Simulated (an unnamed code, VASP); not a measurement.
# C3N4 in VASP and in the unnamed code

File INCAR:

```
SYSTEM = C3N4
ALGO = Normal
EDIFF = 1E-6
EDIFFG = -0.04
ENCUT = 600
GGA = PE
IBRION = 2
ISIF = 3
ISMEAR = 0
LASPH = .TRUE.
LCHARG = .FALSE.
LREAL = .FALSE.
LWAVE = .FALSE.
NELM = 80
NSW = 90
PREC = Accurate
SIGMA = 0.1
```

The input KPOINTS:

```
k-points
0
G
  6 6 6
  0 0 0
```

The input POSCAR:

```
C3N4
1.0
    3.4810144177      0.0000000000      0.0000000000
    0.0000000000      3.4810144177      0.0000000000
    0.0000000000      0.0000000000      3.4810144177
C N
3 4
Direct
    0.5000000000      0.5000000000      0.0000000000
    0.0000000000      0.5000000000      0.5000000000
    0.5000000000      0.0000000000      0.5000000000
    0.5000000000      0.5000000000      0.5000000000
    0.5000000000      0.0000000000      0.0000000000
    0.0000000000      0.5000000000      0.0000000000
    0.0000000000      0.0000000000      0.5000000000
```

Input for the unnamed code:

```yaml
crystal:
  lattice:
    - [3.4810144177, 0.0, 0.0]
    - [0.0, 3.4810144177, 0.0]
    - [0.0, 0.0, 3.4810144177]
  atoms:
    - { symbol: C, position: [0.5, 0.5, 0.0] }
    - { symbol: C, position: [0.0, 0.5, 0.5] }
    - { symbol: C, position: [0.5, 0.0, 0.5] }
    - { symbol: "N", position: [0.5, 0.5, 0.5] }
    - { symbol: "N", position: [0.5, 0.0, 0.0] }
    - { symbol: "N", position: [0.0, 0.5, 0.0] }
    - { symbol: "N", position: [0.0, 0.0, 0.5] }
basis:
  ecutwfc: 420
kpoints:
  mp_grid: { grid: [6, 6, 6] }
hamiltonian:
  xc: pbe
scf:
  occupations: { method: gaussian, width: 0.1 }
  lower_state_search: "off"
output:
  forces: true
  stress: true
  eigenvalues: true
relax:
  adjacent_minimum: "off"
  f_tol: 0.04
  max_steps: 70
  cell: { stress_tol: 0.4 }
```

Change from the starting cell: species swapped into the W3N4 type (Pm-3m, No. 221).

Alike in both runs: task relaxation of cell and atoms; functional PBE; k mesh 6 × 6 × 6; occupations gaussian, width 0.1 eV; no spin polarisation.

|  | VASP | unnamed code |
| --- | --- | --- |
| version | VASP 6.6.1 | unnamed code |
| potentials or method | VASP PAW PBE potentials, release 64 (C, N) | scalar-relativistic, plane waves, PAW |
| plane-wave cutoff (eV) | 600 | 420 |
| valence electrons in the cell | 32 | 32 |

The unnamed code gave:

| Item | Value |
| --- | --- |
| gap on the k mesh at the Fermi level, each at its own relaxed structure (eV) | none |
| relaxed volume (Å³/atom) | 5.87 |
| relaxed cell length with the largest relative difference (Å) | 3.452 |
| energy change over the relaxation (meV/atom) | -3 |

Which values does VASP return?

gap on the k mesh at the Fermi level, each at its own relaxed structure (eV): none; relaxed volume (Å³/atom): 5.86; relaxed cell length with the largest relative difference (Å): 3.449; energy change over the relaxation (meV/atom): -4.

A gap of «none» marks a metal or a gap that the smearing closes.

Cost of the runs:

|  | VASP | unnamed code |
| --- | --- | --- |
| wall time | not given | 5.3 s |
| run on | 1 core | 1 thread |
| processor | Intel Xeon Platinum 8488C (Sapphire Rapids) | Arm Neoverse V2 |
| launch command | `mpirun -np 1 vasp_std > vasp.out` | `dft run input.yaml --threads 1 --pin off --max-ram 2048MiB --backend cpu --events-out ev --progress --plain --runs-dir out` |

Each time is that of a single run on a shared host, so it is rough. The unnamed code's time covers its whole relaxation, of 4 steps. The unnamed code was a development build. These times show the scale of the cost.
